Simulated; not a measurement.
## Is this Y3ScO6 structure a true minimum?

It was reached by relaxing an invented guess, and it needn't be the stable form of this composition.

The calculation used an electronic-structure code, DFT PBE, scalar-relativistic, plane waves, PAW. Plane waves to 420 eV, a k mesh through Γ of 6×6×2 on the computed 10-atom cell and Gaussian smearing (0.02 eV); no spin polarisation.

The cell below (10 atoms, space group P3m1 (No. 156)) is relaxed within its symmetry.

```
Y Sc O
1.0
     3.61067    0.00000    0.00000
    -1.80534    3.12694    0.00000
     0.00000    0.00000   11.64246
Y Sc O
3 1 6
Direct
  0.66667 0.33333 0.37166
  0.66667 0.33333 0.88841
  0.33333 0.66667 0.62852
  0.33333 0.66667 0.13114
  0.66667 0.33333 0.16712
  0.66667 0.33333 0.67690
  0.33333 0.66667 0.31121
  0.33333 0.66667 0.82700
  0.00000 0.00000 0.00642
  0.00000 0.00000 0.49164
```

For the test it was strained at random (σ = 1.5 % a component), the atoms were moved at random (σ = 0.10 Å), and all was relaxed again on a coarse 6×6×1 mesh (in the run’s order of axes) with 0.10 eV smearing, with no symmetry imposed.

Question: Does it come back?

Answer: It doesn't return. The energy falls by 29 meV/atom on that mesh, the volume changes by 5.3 %, and the end has space group R3m (No. 160) at a loose tolerance. Relaxed again on a 6×6×6 mesh with 0.02 eV smearing, the new structure lies 29 meV/atom below the first (mesh in the axes of the run's cell; the cell below is made exact in the group named). Space group R3m (No. 160), trigonal, a = 3.634 Å, c = 36.328 Å. Around Y on its first site lie 3 O at 2.22 Å, 4 O at 2.49–2.59 Å, 1 O at 3.49 Å and 3 Sc at 3.57 Å; around Y on its second site lie 3 O at 2.23 Å, 4 O at 2.45–2.50 Å, 9 Y at 3.63–3.67 Å and 3 Sc at 3.85 Å; around Sc lie 1 O at 1.96 Å, 4 O at 2.12–2.16 Å, 3 Y at 3.57 Å, 6 Sc at 3.63 Å and 3 Y at 3.85 Å; O on its first site is surrounded by 3 Sc at 2.12 Å and 1 Y at 2.59 Å; 6 more sites not described.

```xyz
10
Lattice="1.8171 1.0491 12.1092 -1.8171 1.0491 12.1092 0.0000 -2.0982 12.1092" Properties=species:S:1:pos:R:3 pbc="T T T"
Y     0.0000    0.0000   30.4941
Y     0.0000    0.0000   24.5074
Y     0.0000    0.0000    3.2984
Sc    0.0000    0.0000    9.1646
O     0.0000    0.0000   33.0833
O     0.0000    0.0000   27.0063
O     0.0000    0.0000    7.0079
O     0.0000    0.0000    1.0332
O     0.0000    0.0000   11.1280
O     0.0000    0.0000   17.0453
```

Wall-clock times with 10 atoms in the input, where recorded: PBE single point, 2.4 s; PBE cell relaxation (3 runs), 23 s to 3.3 min each. They ran on 4 threads of Intel Xeon at 2.7 GHz. Launch command: `dft run input.yaml --threads 4 --pin off --max-ram 8192MiB --backend cpu --events-out ev --progress --plain --runs-dir out`. Each time covers all that its run computed. The hosts were shared with other jobs. The program was a development build.
